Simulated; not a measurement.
**TlBiSe2, settings compared**

The command:

```bash
dft run input.yaml --threads 1 --pin off --max-ram 2560MiB --backend cpu --events-out ev --progress --plain --runs-dir out
```

input.yaml:

```yaml
crystal:
  lattice:
    - [2.11963, 3.671302, 0.0]
    - [-2.11963, 3.671302, 0.0]
    - [0.0, -2.447535, 7.530773]
  atoms:
    - { symbol: Tl, position: [0.5, 0.5, 0.5] }
    - { symbol: Bi, position: [0.0, 0.0, 0.0] }
    - { symbol: Se, position: [0.2624, 0.2624, 0.7872] }
    - { symbol: Se, position: [0.7376, 0.7376, 0.2128] }
  symmetry: { tolerance: 0.0003 }
kpoints:
  mp_grid: { grid: [5, 5, 5], shift: [0, 0, 0] }
magnetization:
  spin_polarized: false
scf:
  occupations: { method: fermi_dirac }
hamiltonian:
  pseudopotentials: { kind: paw }
  xc: pbe
basis:
  ecutwfc: 420
output:
  forces: true
  stress: true
  eigenvalues: true
  write_density: true
  write_potential: true
  elf: true
  volumetric_format: npy
```

Origin of the cell: a known structure type with other elements, at an estimated volume, so it need not be a known compound.

The smearing width isn't typed, so it takes its default of 0.1 eV.

Output of this run (shortened):

```
Warning: crystal.lattice misses the space group found at crystal.symmetry.tolerance 3.0e-4 in a digit that the deck types, which is why this is a warning: making the lattice exact moves one o […]
Pseudopotentials: kind: paw
Pseudopotential: Tl, paw, valence charge 13, recommended cutoff 420 eV (normal), Tl.paw
Pseudopotential: Bi, paw, valence charge 15, recommended cutoff 420 eV (normal), Bi.paw
Pseudopotential: Se, paw, valence charge 16, recommended cutoff 420 eV (normal), Se.paw
Functional definition: PBE
  exchange = pbe_x(kappa = kappa, mu = beta*pi^2/3)
  correlation = pbe_c(beta = beta)
Crystal: 4 atoms, lattice volume = 117.206 Å³
Basis set: ecut = 420 eV, 2275 PW (Γ), exchange–correlation on 60×60×108 points (8 copies of the dense FFT grid, shifted against one another)
Bands: 36, of which v1, the nominal top of the filled ones, is band 30 counted from 1 (29 counted from 0)
Symmetry: 12 space group operations
[… 8 lines left out …]
Initial density: superposition of atomic densities (neutral atoms: chi_scale 0, normalization atom), corrected by the library's trained network
Functional: x = pbe(κ = 0.804, μ = 0.219515), c = pbe(β = 0.066725)
SCF iter   1: F=—  HF=-34780.615309 eV  Δρ=9.13e-4  dr2=1.49e-3
SCF iter   2: F=—  HF=-34780.613985 eV  Δρ=4.89e-4  dr2=3.79e-4
SCF iter   3: F=—  HF=-34780.614048 eV  Δρ=1.80e-4  dr2=6.39e-5
SCF iter   4: F=—  HF=-34780.614037 eV  Δρ=7.86e-5  dr2=1.24e-5
SCF iter   5: F=—  HF=-34780.614038 eV  Δρ=3.89e-5  dr2=3.00e-6
SCF iter   6: F=—  HF=-34780.614039 eV  Δρ=1.31e-5  dr2=2.81e-7
SCF iter   7: F=-34780.614039 eV  HF=-34780.614039 eV  Δρ=3.98e-6  dr2=2.29e-8
SCF 1 converged in 7 iterations: F = -34780.614039 eV  dr2 = 2.29e-8
SCF converged after 7 iterations
Free energy (F): -34780.614039 eV
Harris-Foulkes:  -34780.614039 eV  (|F-HF|=4.23e-9)
Internal energy: -34780.610751 eV  (E = F + TS)
E sigma→0 (E₀):  -34780.612395 eV
Entropy (-TS):   -0.003287 eV (-0.822 meV/atom)
Fermi energy:    8.748028 eV
--- Per-component energies (eV) ---
  E_band       = -876.796315
  E_kinetic    = 871.398387
  E_local      = -7635.744142  (includes V_loc(G=0)·N_el)
  E_nonlocal   = -311.843880
  E_hartree    = 3400.889676
  E_xc         = -592.440991
  E_vxc        = -484.795107  (∫ρ·V_xc dr)
  E_paw        = -24647.512560  (= ΣΔE_a)
  E_vpaw       = -117.591130  (= ΣTr[D̂ρ^β])
  E_aug_tail   = -0.001567  (compensation charges beyond the density's cutoff)
  E_ewald      = -5865.355673
  E_smearing   = -0.003287  (= −TS)
  Σ components = -34780.614039   (vs F -34780.614039, Δ=0.00e0)
--- Forces (eV/Å), atoms counted from 1 ---
  atom   1  Tl     0.000000    -0.000000     0.000000
  atom   2  Bi    -0.000000    -0.000000     0.000000
  atom   3  Se     0.000000     0.000000    -0.434597
  atom   4  Se     0.000000    -0.000000     0.434597
  max |Σ_I F_I| component: 1.16e-18 eV/Å
--- Stress (GPa, compression-positive) ---
        2.820845       0.000000       0.000000
        0.000000       2.820845       0.000000
       -0.000000       0.000000       2.598088
  P = ⅓ Tr σ = 2.7466 GPa (27.466 kbar)
```

The same input was run again with these changes:

1. `kpoints.mp_grid.grid` [5, 5, 5] → [2, 2, 2]
2. `magnetization` { spin_polarized: false } → { spin_polarized: true } (starts: small); `hamiltonian.dispersion` default → d4; `accuracy` default → high; typed moments: Tl1 0.2, Bi2 0.2, Se3 0.2, Se4 0.2
3. `scf.initial_density.chi_scale` default → 0.0
4. `hamiltonian.xc` pbe → lda

```csv
run,end,SCF iterations,P (GPa),max force component (eV/Å),moment (μB),ΔE(σ→0) (meV/atom)
base,converged,7,2.75,0.435,–,0
1,converged,7,4.12,0.293,–,154.59
2,converged,14,3.54,0.181,0.00,–
3,converged,8,2.75,0.435,–,0.00
4,converged,8,-1.59,0.350,–,–
```

Energies are compared only where functional, datasets, charge and starting cell are the same.

Not properties of the system: run 1 (too coarse or loose: `kpoints.mp_grid.grid` = [2, 2, 2]).

Caveats of the base run: no spin-orbit coupling, though heavy elements are present; the k mesh is coarse if the cell is a metal.

Run 2: a starting moment was lost.

The base run took 7 s on 1 thread of Arm Neoverse V1 (shared host), peak memory 0.41 GiB, from the program's own first density.
